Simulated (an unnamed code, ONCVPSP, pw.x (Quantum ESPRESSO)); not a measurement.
**From atom to crystal: ONCV potential for W (Z = 74)**

ONCVPSP 4.0.1.1 (patched build) input, shortened (lines: element, Z, core and valence counts, functional; n l f; lmax; l rc ep ncon nbas qcut; lloc lpopt rc5 dvloc0; l nproj debl; icmod fcfact rcfact), PBE, scalar-relativistic:

```
  W 74.00   10    4        4      upf
    1    0    2.00
    2    0    2.00
    2    1    6.00
    3    0    2.00
    3    1    6.00
    3    2   10.00
    4    0    2.00
    4    1    6.00
    4    2   10.00
    4    3   14.00
    5    0    2.00
    5    1    6.00
    5    2    4.50
    6    0    1.50
    2
    0    1.65    0.00    4    6    6.40
    1    1.90    0.00    4    8    7.20
    2    2.40    0.00    4    9    7.00
    4    5    1.30    0.00
    0    3    1.90
    1    2    1.80
    2    2    2.80
    0    0.00    0.00
```

Atomic tests: cutoffs needed: 18 Ha and 26 Ha (the cutoffs (Ha) at which the residual kinetic energy of the hardest occupied pseudo-wave falls to 1 and 0.1 mHa per electron); ghost test: no bound ghost flagged; GHOST(+) flagged for s at 541.8 eV; largest excitation error: -4.5 meV (all-electron minus pseudo) for 5s2 5p6 5d5 6s0, out of 4 test configurations.

Crystal test: bcc W in pw.x 7.5, no spin, 14³ k-points, Fermi–Dirac smearing 0.01 Ry, cutoffs 60/240 Ry. The reference is all-electron LAPW (unnamed code) with the same functional, mesh and smearing; V0 and B0 come from Birch–Murnaghan fits to the pressures at five volumes. Errors are pseudo minus all-electron; Δ is the rms difference of the E(V) curves that follow from these fits, minima aligned, over ±6 % about the mean V0. Mesh and smearing are coarse, so the numbers serve the comparison and aren't converged zero-temperature values; the lattice is a test structure that the element need not adopt.

All-electron: a0 = 3.184 Å (V0 = 16.15 Å³/atom), B0 = 300.6 GPa.

How far does the potential miss the all-electron equation of state?

mean pressure error (GPa): -3.59; a0 (Å): 3.172; a0 error (%): -0.40; B0 error (%): +0.3; Δ (meV/atom): 12.7.

```tsv
V (Å³/atom)	P all-electron (GPa)	P pseudo (GPa)
15.323	17.51	13.19
15.727	8.35	4.45
16.130	0.30	-3.24
16.533	-6.79	-10.01
16.936	-13.02	-15.96
```

At the middle volume, how do free energy and pressure move when the wave cutoff is lowered (ecutrho kept at four times it)?

```tsv
cutoff (Ry)	shift of F (meV/atom)	shift of P (GPa)
27	+1116.3	-47.29
36	+92.7	-6.76
48	+5.3	+0.10
```

The run at the middle volume (104 k-points, 8 iterations) took about 5.4 s on one core of a shared host (AMD EPYC 9R45 96-Core Processor, 96 threads, 376 GiB, load 17).
